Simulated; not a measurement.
Relaxing palladium (diamond)

All numbers below come from DFT, LDA (PW92), plane waves (420 eV) with PAW, scalar-relativistic. The PAW files were generated under PBE, with cores re-solved for the functional.

k-point mesh 10×10×10, Fermi-Dirac smearing 0.05 eV, starting moments 0.50, -0.50 μB. Cell and atoms relax.

Starting structure:

```yaml
crystal:
  lattice:
    - [0.00000, 2.70823, 2.70823]
    - [2.70823, 0.00000, 2.70823]
    - [2.70823, 2.70823, 0.00000]
  atoms:
    - { symbol: Pd, position: [0.12500, 0.12500, 0.12500] }
    - { symbol: Pd, position: [0.87500, 0.87500, 0.87500] }
```

Problem. The pressure at the start is 14.1 GPa. By how much does the volume change?

Solution. From 19.86 to 22.13 Å³ per atom, 11.4 %. The final cell has a = 5.615 Å.

Problem. How much energy does the relaxation gain?

Solution. 89.2 meV per atom.

Path of the relaxation (the plane waves are chosen anew near the end, which can shift the energy a little):

```csv
step,E − E(final) (meV/atom),V (Å³/atom),P (GPa),max force (eV/Å)
0,89.19,19.863,14.09,0.000
1,0.61,22.155,-0.17,0.000
2,0.59,22.125,-0.03,0.000
3,0.00,22.125,0.03,0.000
```

Problem. Which magnetic state does it end in?

Solution. non-magnetic.

Timing: the run behind this (2 atoms in its input) took 27 s of wall time on 2 threads of Intel Xeon Platinum 8375C (Ice Lake). The host was shared, and the program was a development build.
